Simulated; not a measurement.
Input

```yaml
crystal:
  lattice:
    - [-2.0879572302, 2.5389266474, 1.8615020594]
    - [2.5389266474, -2.0879572302, 1.8615020594]
    - [4.2533085027, 4.2533085027, -1.0355507457]
  atoms:
    - { symbol: La, position: [0.0413808848, 0.9586191152, 0.0] }
    - { symbol: La, position: [0.7086191152, 0.2913808848, 0.5] }
hamiltonian:
  xc: pbe
  pseudopotentials:
    kind: paw_fr
    paw:
      La: "pseudopotentials/La.paw"
basis:
  ecutwfc: 420
  fft_grid_basis: typed
kpoints:
  mp_grid: { grid: [10, 10, 5], shift: [0, 0, 0] }
magnetization:
  noncollinear: true
  spin_orbit: true
scf:
  occupations: { method: fermi_dirac, width: 0.1 }
output:
  write_density: true
  write_potential: true
  elf: true
  volumetric_format: npy
```

and its output:

```
Engine: dft, x86_64-unknown-linux-gnu
Pseudopotentials: kind: paw_fr
Pseudopotential: La, paw_fr, valence charge 11, recommended cutoff 420 eV (normal) 
Functional definition: PBE
  parameter kappa = 0.804
  parameter beta = 0.06672455060314922
  exchange = pbe_x(kappa = kappa, mu = beta*pi^2/3)
  correlation = pbe_c(beta = beta)
non-collinear run that drives no moment, with spin-orbit: no starting moment large enough to seed its density (crystal.atoms[].spin), no starting occupations that ask for one, no magnetisation constraint and no magnetic field, so the semilocal B_xc is pinned to zero
Crystal: 2 atoms, lattice volume = 75.428 Å³
Basis set: ecut = 420 eV, 1473 PW (Γ)
Bands: 30, of which v1, the nominal top of the filled ones, is band 22 counted from 1 (21 counted from 0)
Symmetry: 4 space group operations + 4 with time reversal
Magnetic group: BNS 15.86 (UNI 93), of the structure as read, at distance tolerance 4.2e-5 Å
k-points: 141 of 500
Projection manifold: j_resolved (fully-relativistic pseudo-atomic orbitals)
Non-local potential: La, projectors of the file, l = 0: 3, l = 1: 4, l = 2: 4, l = 3: 6
PAW form: soft (Blöchl's): semilocal exchange-correlation on the pseudo side does not see the compensation charge
PAW one-centre angular grid: La, 590 points (default); XC on 64 Gauss nodes
Initial density: superposition of atomic densities (chi_scale 0.1, normalization cell)
Initial wavefunctions: pseudopotential atomic-orbital guess
Functional: x = pbe(κ = 0.804, μ = 0.2195149727645171), c = pbe(β = 0.06672455060314922)
SCF iter   1: F=—  HF=-12510.979711 eV  |F-HF|=—  |Δ(HF+E_count)|=         —  Δρ=2.08e-2  dr2=3.83e-1  dr2_m=0.00e0 (ungated)  ethr=3.10e-3  |M|=0.00e0 ∫|m|=0.00e0 μB  |m|>n=0.0e0 m-floor=0.0e0 τ_xc=0.0e0  β_m=0.30  ⟨swp⟩=5.2  Hψ=14224  notcnv=0
spin=Noncollinear: Kerker preconditioning applied to the charge; magnetization (m_x, m_y, m_z) channels mix plain (no charge-response kernel on spin).
SCF iter   2: F=—  HF=-12510.905861 eV  |F-HF|=—  |Δ(HF+E_count)|=   7.39e-2  Δρ=1.49e-2  dr2=2.03e-1  dr2_m=0.00e0 (ungated)  ethr=1.74e-3  |M|=0.00e0 ∫|m|=0.00e0 μB  |m|>n=0.0e0 m-floor=0.0e0 τ_xc=0.0e0  β_m=0.65  ⟨swp⟩=3.3  Hψ=3384  notcnv=0
SCF iter   3: F=—  HF=-12510.821040 eV  |F-HF|=—  |Δ(HF+E_count)|=   8.48e-2  Δρ=1.75e-3  dr2=2.25e-3  dr2_m=0.00e0 (ungated)  ethr=9.24e-4  |M|=0.00e0 ∫|m|=0.00e0 μB  |m|>n=0.0e0 m-floor=0.0e0 τ_xc=0.0e0  β_m=0.82  ⟨swp⟩=6.7  Hψ=5527  notcnv=0  defer=24
SCF iter   4: F=—  HF=-12510.821798 eV  |F-HF|=—  |Δ(HF+E_count)|=   7.59e-4  Δρ=9.09e-4  dr2=8.54e-4  dr2_m=0.00e0 (ungated)  ethr=1.02e-5  |M|=0.00e0 ∫|m|=0.00e0 μB  |m|>n=0.0e0 m-floor=0.0e0 τ_xc=0.0e0  β_m=0.88  ⟨swp⟩=3.1  Hψ=4965  notcnv=0
SCF iter   5: F=—  HF=-12510.821564 eV  |F-HF|=—  |Δ(HF+E_count)|=   2.34e-4  Δρ=1.47e-4  dr2=2.17e-5  dr2_m=0.00e0 (ungated)  ethr=3.88e-6  |M|=0.00e0 ∫|m|=0.00e0 μB  |m|>n=0.0e0 m-floor=0.0e0 τ_xc=0.0e0  β_m=0.94  ⟨swp⟩=3.1  Hψ=4322  notcnv=0
SCF iter   6: F=—  HF=-12510.821565 eV  |F-HF|=—  |Δ(HF+E_count)|=   1.26e-6  Δρ=4.25e-5  dr2=1.67e-6  dr2_m=0.00e0 (ungated)  ethr=9.87e-8  |M|=0.00e0 ∫|m|=0.00e0 μB  |m|>n=0.0e0 m-floor=0.0e0 τ_xc=0.0e0  β_m=0.97  ⟨swp⟩=2.3  Hψ=3637  notcnv=0
SCF iter   7: F=-12510.821565 eV  HF=-12510.821565 eV  |F-HF|=2.99e-9  |Δ(HF+E_count)|=   4.43e-7  Δρ=4.02e-6  dr2=1.32e-8  dr2_m=0.00e0 (ungated)  ethr=4.55e-10  |M|=0.00e0 ∫|m|=0.00e0 μB  |m|>n=0.0e0 m-floor=0.0e0 τ_xc=0.0e0  ⟨swp⟩=9.5  Hψ=11995  notcnv=0
SCF 1 converged in 7 iterations: F = -12510.821565 eV  dr2 = 1.32e-8
SCF converged after 7 iterations
Magnetization: |M| = 0.0000 μB,  M = (+0.0000, +0.0000, +0.0000) μB
Absolute magnetization: 0.0000 μB (∫|m|)
  site 0: m = (+0.0000, +0.0000, +0.0000) μB, |m| = 0.0000 μB  (R = 1.55 Å)
  site 1: m = (+0.0000, +0.0000, +0.0000) μB, |m| = 0.0000 μB  (R = 1.55 Å)
Free energy (F): -12510.821565 eV
Harris-Foulkes:  -12510.821565 eV  (|F-HF|=2.99e-9)
Internal energy: -12510.692356 eV  (E = F + TS)
E sigma→0 (E₀):  -12510.756960 eV
Entropy (-TS):   -0.129208 eV (-64.604 meV/atom)
Fermi energy:    10.824848 eV
--- Per-component energies (eV) ---
  E_band       = -95.905815
  E_kinetic    = 385.371221
  E_local      = -679.619831  (includes V_loc(G=0)·N_el)
  E_nonlocal   = 189.157811
  E_hartree    = 214.874764
  E_xc         = -278.046306
  E_vxc        = -294.292267  (∫ρ·V_xc dr)
  E_paw        = -10841.881418  (= ΣΔE_a)
  E_vpaw       = -126.271048  (= ΣTr[D̂ρ^β])
  E_aug_tail   = -0.000000  (compensation charges beyond the density's cutoff)
  E_ewald      = -1500.548596
  E_smearing   = -0.129208  (= −TS)
  E_closure    = 0.000000  (closes the sum)
  Σ components = -12510.821565   (vs F -12510.821565, Δ=0.00e0)
--- Band table (eV; the first three rows and the last of 141) ---
  k-point 0: bands = ["-22.0115", "-22.0115", "-21.8191", "-21.8191", "-7.4082", "-7.4082", "-6.8339", "-6.8339", "-5.1815", "-5.1815", "-4.4523", "-4.4523", "-4.2564", "-4.2564", "-4.2348", "-4.2348", "7.6217", "7.6217", "9.0905", "9.0905", "11.9028", "11.9028", "12.0868", "12.0868", "12.1780", "12.1780", "12.3184", "12.3184", "12.3623", "12.3623"]
  k-point 1: bands = ["-21.9936", "-21.9936", "-21.8380", "-21.8380", "-7.3464", "-7.3464", "-6.8814", "-6.8814", "-5.1122", "-5.1122", "-4.4339", "-4.4339", "-4.3500", "-4.3500", "-4.2755", "-4.2755", "7.9155", "7.9155", "9.1445", "9.1445", "11.7958", "11.7958", "12.0717", "12.0717", "12.1143", "12.1143", "12.1364", "12.1364", "12.1955", "12.1955"]
  k-point 2: bands = ["-21.9463", "-21.9463", "-21.8869", "-21.8869", "-7.1910", "-7.1910", "-7.0133", "-7.0133", "-4.9124", "-4.9124", "-4.6235", "-4.6235", "-4.3856", "-4.3856", "-4.3250", "-4.3250", "8.6118", "8.6118", "9.1262", "9.1262", "11.4502", "11.4502", "11.5564", "11.5564", "12.0939", "12.0939", "12.1968", "12.1968", "12.2089", "12.2089"]
  k-point 140: bands = ["-21.8071", "-21.8071", "-21.7879", "-21.7879", "-7.4365", "-7.4365", "-7.4099", "-7.4099", "-5.2227", "-5.2227", "-5.2142", "-5.2142", "-4.6741", "-4.6741", "-4.5619", "-4.5619", "9.0546", "9.0546", "9.3612", "9.3612", "10.3624", "10.3624", "10.6560", "10.6560", "12.1089", "12.1089", "12.4317", "12.4317", "12.4667", "12.4667"]
```

Command:

```sh
dft run input.yaml --threads 1 --pin off --max-ram 3584MiB --backend cpu --events-out ev --progress --plain --runs-dir out
```

On 1 thread of Intel(R) Xeon(R) Platinum 8259CL CPU @ 2.50GHz (Skylake/Cascade Lake) (shared host) this took about 140 s of wall time and 120 s of CPU time.
